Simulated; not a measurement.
Zincblende LaBi, relaxed with r2SCAN, was run under altered settings. All numbers are computed, without spin polarisation but where a row says otherwise.

```xyz
2
Lattice="0.0000 3.6940 3.6940 3.6940 0.0000 3.6940 3.6940 3.6940 0.0000" Properties=species:S:1:pos:R:3 pbc="T T T"
La    0.0000    0.0000    0.0000
Bi    1.8470    1.8470    1.8470
```

The base run's other keys:
```yaml
kpoints:
  mp_grid: { grid: [4, 4, 4] }
hamiltonian:
  xc: hse06
scf:
  occupations: { method: fixed }
  n_extra_bands: 4
```

It takes 15 iterations with 1989 plane waves at 420 eV and 8 k points, and leaves a mean stress of -0.12 GPa. The gap over this mesh is 1.738 eV.

Outcomes, with energy and stress as changes against the base:
```csv
setting,outcome,ΔF (meV/atom),Δ mean stress (GPa),gap on the mesh (eV),iterations
"PBE hybrid, exx coeff 0.3, omega 0.1 1/Å",converged,–,-0.1,2.192,16
"PBE hybrid, exx coeff 0.15, unscreened",converged,–,+0.1,1.900,15
"PBE hybrid, exx coeff 0.2, omega 0.5 1/Å",converged,–,+0.2,1.359,15
basis.ecutwfc: 900,converged,-1.3,0.0,1.739,16
scf.mixing.beta: 0.05,converged,0.0,0.0,1.738,19
```
A dash marks a value that wasn't obtained or can't be compared. Stress is positive in compression.

- PBE hybrid, exx coeff 0.3, omega 0.1 1/Å. That is 30 % exact exchange, screened with ω = 0.1 1/Å, against HSE06's 25 % screened at 0.208 1/Å. The mean stress moves by -0.1 GPa and the gap on the mesh by +0.454 eV (to 2.192). Totals of different functionals aren't comparable. The program warns that on this mesh the truncation of the exchange isn't bounded, so part of the change can be an error of the mesh.
- PBE hybrid, exx coeff 0.15, unscreened. That is 15 % exact exchange, at all ranges, against HSE06's 25 % screened at 0.208 1/Å. The mean stress moves by +0.1 GPa and the gap on the mesh by +0.161 eV (to 1.900). Totals of different functionals aren't comparable.
- PBE hybrid, exx coeff 0.2, omega 0.5 1/Å. That is 20 % exact exchange, screened with ω = 0.5 1/Å, against HSE06's 25 % screened at 0.208 1/Å. The mean stress moves by +0.2 GPa and the gap on the mesh by -0.380 eV (to 1.359). Totals of different functionals aren't comparable.
- basis.ecutwfc: 900. 6183 plane waves in place of 1989. The free energy moves by -1.3 meV an atom, the mean stress by 0.0 GPa and the gap on the mesh by 0.000 eV (to 1.739). The base cutoff was converged to that degree.

Within 1 meV an atom, 0.1 GPa and 0.005 eV of the base stay: scf.mixing.beta: 0.05.

Spin-orbit coupling is left out; in compounds of Pb, Bi, Tl or Hg it can lower a gap by up to about 1 eV, split its edges or invert the bands.

The stress of a hybrid is loosely converged in these runs.

The meshes of the hybrids are coarse, so their gaps aren't converged to the digits shown.

Cost: 6 timed runs behind this (inputs of 2 atoms) took 22 to 83 s of wall time each (median 23 s), on 4 threads (processor not recorded). Among them: HSE06 single point, 22 s. Launch command: `dft run input.yaml --threads 4 --pin off --max-ram 3686MiB --backend cpu --events-out ev --progress --plain --runs-dir out`. The program was a development build.
